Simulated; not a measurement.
**Notes on CsBr**

```
Cs Br
1.0
     0.00000    3.50770    3.50770
     3.50770    0.00000    3.50770
     3.50770    3.50770    0.00000
Cs Br
1 1
Direct
  0.00000 0.00000 0.00000
  0.50000 0.50000 0.50000
```

Level: PBEsol, no spin polarisation; 420 eV; 6×6×6 Γ-centred mesh; fermi-dirac occupations (width 0.1 eV); the program, fixed geometry.

Task: Is it stable against the elements?

Result: -1.77 eV an atom against the elements' usual phases (free molecules for gases, crystals otherwise, with no correction for O₂ or N₂), so it is bound against them; other compounds may still compete. Relaxing would lower it.

Task: Which element gives electrons and which takes them?

Result: Bader charges in e: Cs +0.80, Br -0.80. In the mean Cs gives up most and Br takes most.

Task: Are the atoms at rest?

Result: The forces vanish by the symmetry of the sites.

Task: What do density and ELF say about some of the short contacts?

Result: Cs–Br at 3.51 Å: least valence density 0.09 e/Å³ and ELF 0.07 there, a closed-shell (ionic or weak) contact. These are pseudo-fields; inside the PAW spheres they differ from the all-electron ones.

Task: Is there a gap, and of what kind?

Result: The gap is 4.50 eV, indirect (the least direct gap found is 4.52 eV).

Origin: a known structure type with other elements, at an estimated volume, so it need not be a known compound.

Run time: the run behind this (2 atoms in its input, 3 SCF iterations) took 11 s of wall time on one thread (processor not recorded). The program was a development build.
